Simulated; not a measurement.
The calculation used DFT PBE, scalar-relativistic, plane waves, PAW. Settings: cutoff 420 eV, Γ-centred meshes spaced at most about 0.3 Å⁻¹, and about 0.25 Å⁻¹ or finer for metals (2π included), Gaussian smearing. No spin polarisation.

Each guess is relaxed in cell and atoms at zero pressure, on a coarse mesh first where it starts far from rest and then on a converged one. The steps can't lower the symmetry of the start, but it can rise. Energies are static (0 K, no zero-point motion).

Two unrelaxed guesses for ZrTi3N4:

A. (collinear spin from parallel moments)

```yaml
crystal:
  lattice:
    - [4.65466, 0.00000, 0.00000]
    - [0.00000, 4.65466, 0.00000]
    - [0.00000, 0.00000, 4.65466]
  atoms:
    - { symbol: Zr, position: [0.00000, 0.00000, 0.00000] }
    - { symbol: Ti, position: [0.50000, 0.50000, 0.00000] }
    - { symbol: Ti, position: [0.00000, 0.50000, 0.50000] }
    - { symbol: Ti, position: [0.50000, 0.00000, 0.50000] }
    - { symbol: N, position: [0.00000, 0.00000, 0.50000] }
    - { symbol: N, position: [0.50000, 0.00000, 0.00000] }
    - { symbol: N, position: [0.00000, 0.50000, 0.00000] }
    - { symbol: N, position: [0.50000, 0.50000, 0.50000] }
```

B. (collinear spin from parallel moments)

```yaml
crystal:
  lattice:
    - [3.29134, 0.00000, 0.00000]
    - [0.00000, 3.29134, 0.00000]
    - [0.00000, 0.00000, 9.30931]
  atoms:
    - { symbol: Zr, position: [0.00000, 0.00000, 0.00000] }
    - { symbol: Ti, position: [0.00000, 0.00000, 0.50000] }
    - { symbol: Ti, position: [0.50000, 0.50000, 0.25000] }
    - { symbol: Ti, position: [0.50000, 0.50000, 0.75000] }
    - { symbol: N, position: [0.00000, 0.00000, 0.75000] }
    - { symbol: N, position: [0.50000, 0.50000, 0.50000] }
    - { symbol: N, position: [0.00000, 0.00000, 0.25000] }
    - { symbol: N, position: [0.50000, 0.50000, 0.00000] }
```

Question: Which guess leads to the lower structure, and by how much?

Answer: B ends lower, by 11 meV/atom. A: Pm-3m at 12.6 Å³/atom → Pm-3m at 10.3 Å³/atom; B: P4/mmm at 12.6 Å³/atom → P4/mmm at 10.3 Å³/atom. Counting N atoms around Ti and Zr (those within 1.25 times the shortest such distance or 1.15 times the sum of covalent radii), the end of A and the end of B both have Zr 6, Ti 6. End of A. Conventional cell: a = 4.356 Å. Zr is surrounded by 6 N at 2.18 Å and 12 Ti at 3.08 Å; around Ti lie 6 N at 2.18 Å, 4 Zr at 3.08 Å and 8 Ti at 3.08 Å; N on a site of symmetry 4/mmm is surrounded by 2 Zr at 2.18 Å and 4 Ti at 2.18 Å; 1 more site not described. End of B. Conventional cell: a = 3.085 Å, c = 8.689 Å. Around Zr lie 6 N at 2.18–2.24 Å, 4 Zr at 3.08 Å and 8 Ti at 3.16 Å; Ti on a site of symmetry 4/mmm is surrounded by 6 N at 2.10–2.18 Å; N on a site of symmetry 4mm has 5 Ti at 2.10–2.18 Å and 1 Zr at 2.24 Å; 3 more sites not described.

Cells without such a test can be saddle points. Shaken at random and relaxed again, the end of B came back. The k mesh leaves some 4 meV/atom of noise in the energy of each metallic cell.
